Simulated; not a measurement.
## BaO at 3.8 GPa (stress–strain coefficients): relaxed-ion elastic tensor

These are results of an electronic-structure code, DFT LDA, scalar-relativistic, plane waves, PAW, not measurements. Plane waves to 420 eV; Γ-centred k mesh 8×8×8; fixed occupations. No spin polarisation.

The cell is fixed (symmetry leaves no force on the atoms) and stands under 3.8 GPa:
```yaml
crystal:
  lattice:
    - [0.00000, 2.84310, 2.84310]
    - [2.84310, 0.00000, 2.84310]
    - [2.84310, 2.84310, 0.00000]
  atoms:
    - { symbol: Ba, position: [0.00000, 0.00000, 0.00000] }
    - { symbol: O, position: [0.25000, 0.25000, 0.25000] }
```

The cell is the ideal cubic zincblende prototype; this isn't the usual structure of the compound.

(1) Give the relaxed-ion elastic constants (GPa, Voigt order xx yy zz yz xz xy, on the axes of the cell above).

(2) Is the crystal stable against homogeneous strain?

(3) And the moduli of a polycrystal (Hill averages)?

## Answers

(1)
C11 = 75.3, C12 = 73.0, C13 = 73.0, C22 = 75.3, C23 = 73.0, C33 = 75.3, C44 = 12.0, C55 = 12.0, C66 = 12.0 GPa; the others vanish.

(2) Yes: the least eigenvalue of the tensor is 2.3 GPa.

(3) B = 74 GPa, G = 5 GPa, E = 15 GPa, ν = 0.47.

Cost: 1 run of about 2 core-minutes, on Arm Neoverse N1 (shared hosts).